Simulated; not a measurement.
# Guessed and relaxed cells of BeTe2

The guess for BeTe2 was proposed by analogy with related compounds (Pa-3, No. 205). Its size is a guess.

start:

Space group Pa-3 (No. 205). a = 6.620 Å, b = 6.620 Å, c = 6.620 Å, α = 90.00°, β = 90.00°, γ = 90.00°
```
atom  site  symmetry       x       y       z
  Be    4a      .-3. 0.0000  0.0000  0.0000
  Te    8c       .3. 0.8800  0.1200  0.6200
```

Theory: DFT PBE, scalar-relativistic, plane waves, PAW. Cutoff 420 eV, Gaussian smearing, Γ-centred meshes. Cell and atoms relax first on a coarse mesh, the cell is then made exact in the group found at 0.06 to 0.08 Å, and last on a converged mesh; the steps can't lower the symmetry of their start. No spin polarisation.

end:

Space group Pa-3 (No. 205). a = 6.533 Å, b = 6.533 Å, c = 6.533 Å, α = 90.00°, β = 90.00°, γ = 90.00°
| atom | site | symmetry | x | y | z |
| --- | --- | --- | --- | --- | --- |
| Be | 4a | .-3. | 0.0000 | 0.0000 | 0.0000 |
| Te | 8c | .3. | 0.8762 | 0.1238 | 0.6238 |

The symmetry stays Pa-3 (No. 205). The end has the pyrite type. The volume per atom shrinks by 3.9 %, from 24.2 to 23.2 Å³. The shortest distance goes from 2.75 Å (Te–Te) to 2.71 Å (Be–Te).

For BeTe2, the volume per atom is 23.24 Å³ and the density is 6.29 g/cm³. The formation energy is +0.02 eV/atom and the gap on the 6×6×6 mesh of the 12-atom cell is 0 eV (the bands overlap slightly).

Energies over the elements count from the elements' standard structures at the same level, with no fitted energy shifts. The formation energy is too near zero to say whether this cell lies below the elements.

The last run used Gaussian smearing of 0.10 eV. Spin–orbit coupling, which can matter for Te, is left out. The zero gap may come from the functional, which often closes small gaps, or the cell may be a true semimetal. The reference form of Te is held partly by dispersion forces, which this level lacks. Symmetry constrained the relaxation, so the result can be a saddle point. Another cell of the same search, in Ibam, lies 149 meV/atom lower, so this cell isn't the stable form at this level.

Timing: 3 of the runs behind this (PBE cell relaxation; inputs of 6 to 12 atoms) took 13 s to 2.4 min of wall time each, on one thread of AMD EPYC 9R45 (Zen 5). Launch command: `dft run input.yaml --threads 1 --pin off --max-ram 2560MiB --backend cpu --events-out ev --progress --plain --runs-dir out`. The hosts were shared with other jobs. The program was a development build.
